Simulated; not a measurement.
These are results of DFT PBE, scalar-relativistic, plane waves, PAW, and for the lanthanide a 4f-in-core norm-conserving potential, not measurements. All cells share a 630 eV cutoff and Γ-centred k meshes spaced about 0.3 Å⁻¹ or finer (0.25 for metals, 2π included). No spin polarisation.

Temperature and zero-point effects are left out.

Two relaxed structures of DyC3:

1.

```xyz
8
Lattice="2.2680 -3.3903 0.0000 2.2680 3.3903 0.0000 0.0000 0.0000 6.7716" Properties=species:S:1:pos:R:3 pbc="T T T"
Dy    2.2680   -2.2831    1.2174
Dy    2.2680    2.2831    4.6032
C     2.2680    2.2953    2.0338
C     2.2680   -2.2953    5.4196
C     2.2680    1.0097    2.3726
C     2.2680   -1.0097    5.7584
C     2.2680    0.2655    6.0910
C     2.2680   -0.2655    2.7053
```

2.

```xyz
4
Lattice="3.7747 0.0000 0.0000 -1.7428 3.3997 0.0000 -0.5274 -0.7935 3.7963" Properties=species:S:1:pos:R:3 pbc="T T T"
Dy   -1.1351    1.3031    1.8982
C     0.7190    2.2478    0.4365
C     0.7856    0.3584    3.3598
C     1.8874    0.0000    0.0000
```

Task: Which is lower in energy, and by how much?

Result: Cell 2 is lower, by 148 meV/atom. Cell 1 has space group Cmc2_1 (No. 36), 13.0 Å³/atom and no gap on its mesh; cell 2 has space group P-1 (No. 2), 12.2 Å³/atom and no gap. Counting C atoms around Dy (those within 1.25 times the shortest such distance or 1.15 times the sum of covalent radii, 1.27 where that leaves under three; a plus sign parts nearer from farther groups), cell 1 has Dy 8+5 and cell 2 has Dy 10. Cell 1 holds C–C units of three or more atoms (shortest 1.32 Å); cell 2 holds C–C chains (shortest 1.36 Å). The denser one is the lower, and pressure would at first widen the difference. Even the lower one lies +0.21 eV/atom against the reference forms of the elements (uncorrected), so neither is stable at this level. In cell 1, around Dy lie 1 C at 2.35 Å, 7 C at 2.51–2.69 Å and 5 C at 3.04–3.18 Å; C on its first site has 1 C at 1.33 Å, 1 Dy at 2.35 Å, 2 C at 2.51 Å, 3 Dy at 2.57–2.69 Å and 1 C at 2.65 Å; C on its second site is surrounded by 2 C at 1.32–1.33 Å and 3 Dy at 2.55–2.57 Å; 1 more site not described. In cell 2, Dy is surrounded by 8 C at 2.42–2.69 Å, 2 C at 2.86 Å and 2 C at 3.10 Å; C on a site of symmetry 1 is surrounded by 1 C at 1.36 Å, 1 C at 1.52 Å, 3 Dy at 2.54–2.69 Å, 1 C at 2.57 Å, 1 C at 2.72 Å and 1 Dy at 2.86 Å; C on a site of symmetry -1 has 2 C at 1.36 Å, 2 Dy at 2.42 Å, 2 C at 2.57 Å and 2 Dy at 3.10 Å. Both come from trial cells of a structure search, whose lowest cell (P-1, 11.7 Å³/atom) lies 73 meV/atom below the lower of the two.

In P-1 an odd number of valence electrons (the lanthanide is held trivalent, its 4f shell in the core) allows no gap without spin; another valence of the lanthanide, a larger cell or a magnetic state could open one. Cells relaxed within their symmetry can be saddle points. Some candidate types were left out of the draw beforehand, so a known form may be missing.

The lanthanide is trivalent by construction, without f bands, f moments or other valences.

Time and hardware: 3 of the runs behind this (PBE cell relaxation; inputs of 4 to 8 atoms) took 3.7 to 11 min of wall time each, on 1 to 4 threads of Arm Neoverse V1. Launch command of the longest: `dft run input.yaml --threads 1 --pin off --max-ram 2816MiB --backend cpu --events-out ev --progress --plain --runs-dir out`. The hosts were shared, so the times are rough. The program was a development build.
